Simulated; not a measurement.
input.yaml

```yaml
crystal:
  lattice:
    - [0.0, 2.7948827612, 2.7948827612]
    - [2.7948827612, 0.0, 2.7948827612]
    - [2.7948827612, 2.7948827612, 0.0]
  atoms:
    - { symbol: Rh, position: [0.125, 0.125, 0.125] }
    - { symbol: Rh, position: [0.875, 0.875, 0.875] }
hamiltonian:
  xc: pbe
  pseudopotentials:
    kind: paw
    paw:
      Rh: "pseudopotentials/Rh.paw"
basis:
  ecutwfc: 420
  fft_grid_basis: typed
kpoints:
  mp_grid: { grid: [11, 11, 11], shift: [0, 0, 0] }
magnetization:
  spin_polarized: false
scf:
  occupations: { method: fermi_dirac, width: 0.1 }
  lower_state_search: "off"
output:
  stress: true
```

and its output:

```
Engine: dft, x86_64-unknown-linux-gnu
Pseudopotentials: kind: paw
Pseudopotential: Rh, paw, valence charge 17, recommended cutoff 420 eV (normal) 
Functional definition: PBE
  parameter kappa = 0.804
  parameter beta = 0.06672455060314922
  exchange = pbe_x(kappa = kappa, mu = beta*pi^2/3)
  correlation = pbe_c(beta = beta)
Crystal: 2 atoms, lattice volume = 43.664 Å³
Basis set: ecut = 420 eV, 869 PW (Γ)
Bands: 21, of which v1, the nominal top of the filled ones, is band 17 counted from 1 (16 counted from 0)
Symmetry: 48 space group operations
Space group: Fd-3m (ITA 227), of the structure as read, at distance tolerance 3.5e-5 Å
k-points: 56 of 1331
Non-local potential: Rh, projectors of the file, l = 0: 3, l = 1: 2, l = 2: 2, l = 3: 1
PAW form: soft (Blöchl's): semilocal exchange-correlation on the pseudo side does not see the compensation charge
PAW one-centre angular grid: Rh, 590 points (default); XC on 64 Gauss nodes
Initial density: superposition of atomic densities (neutral atoms: chi_scale 0, normalization atom), corrected by the library's trained network
Initial wavefunctions: pseudopotential atomic-orbital guess
Functional: x = pbe(κ = 0.804, μ = 0.2195149727645171), c = pbe(β = 0.06672455060314922)
SCF iter   1: F=—  HF=-12803.586874 eV  |F-HF|=—  |Δ(HF+E_count)|=         —  Δρ=7.49e-3  dr2=1.81e-2  ethr=1.77e-3  ⟨swp⟩=6.1  Hψ=5070  notcnv=0
SCF iter   2: F=—  HF=-12803.588269 eV  |F-HF|=—  |Δ(HF+E_count)|=   1.39e-3  Δρ=4.53e-3  dr2=6.40e-3  ethr=5.32e-5  ⟨swp⟩=3.0  Hψ=2624  notcnv=0
SCF iter   3: F=—  HF=-12803.587008 eV  |F-HF|=—  |Δ(HF+E_count)|=   1.26e-3  Δρ=6.91e-4  dr2=2.13e-4  ethr=1.88e-5  ⟨swp⟩=2.8  Hψ=2190  notcnv=0
SCF iter   4: F=—  HF=-12803.587027 eV  |F-HF|=—  |Δ(HF+E_count)|=   1.92e-5  Δρ=1.35e-4  dr2=8.34e-6  ethr=6.25e-7  ⟨swp⟩=2.0  Hψ=1672  notcnv=0
SCF iter   5: F=—  HF=-12803.587032 eV  |F-HF|=—  |Δ(HF+E_count)|=   4.65e-6  Δρ=1.40e-5  dr2=7.79e-8  ethr=2.45e-8  ⟨swp⟩=2.0  Hψ=1692  notcnv=0
SCF iter   6: F=-12803.587032 eV  HF=-12803.587032 eV  |F-HF|=4.06e-10  |Δ(HF+E_count)|=   9.54e-8  Δρ=1.21e-6  dr2=5.48e-10  ethr=2.29e-10  ⟨swp⟩=2.2  Hψ=4245  notcnv=0
SCF 1 converged in 6 iterations: F = -12803.587032 eV  dr2 = 5.48e-10
SCF converged after 6 iterations
Free energy (F): -12803.587032 eV
Harris-Foulkes:  -12803.587032 eV  (|F-HF|=4.06e-10)
Internal energy: -12803.469653 eV  (E = F + TS)
E sigma→0 (E₀):  -12803.528342 eV
Entropy (-TS):   -0.117379 eV (-58.690 meV/atom)
Fermi energy:    12.444718 eV
--- Per-component energies (eV) ---
  E_band       = -502.367912
  E_kinetic    = 1141.554303
  E_local      = -4805.318979  (includes V_loc(G=0)·N_el)
  E_nonlocal   = 713.825837
  E_hartree    = 1771.715821
  E_xc         = -439.505483
  E_vxc        = -551.167883  (∫ρ·V_xc dr)
  E_paw        = -7175.351609  (= ΣΔE_a)
  E_vpaw       = -544.694034  (= ΣTr[D̂ρ^β])
  E_aug_tail   = 0.001722  (compensation charges beyond the density's cutoff)
  E_ewald      = -4010.391265
  E_smearing   = -0.117379  (= −TS)
  E_closure    = 0.000000  (closes the sum)
  Σ components = -12803.587032   (vs F -12803.587032, Δ=0.00e0)
--- Stress (GPa, compression-positive) ---
       -4.571267       0.000000       0.000000
        0.000000      -4.571267       0.000000
       -0.000000      -0.000000      -4.571267
  P = ⅓ Tr σ = -4.5713 GPa (-45.713 kbar)
```

Launched by

```sh
dft run input.yaml --threads 1 --pin off --max-ram 3584MiB --backend cpu --events-out ev --progress --plain --runs-dir out
```

On 1 thread of Intel(R) Xeon(R) Platinum 8259CL CPU @ 2.50GHz (Skylake/Cascade Lake) (shared host) this took about 2.5 s of wall time and 2.5 s of CPU time.
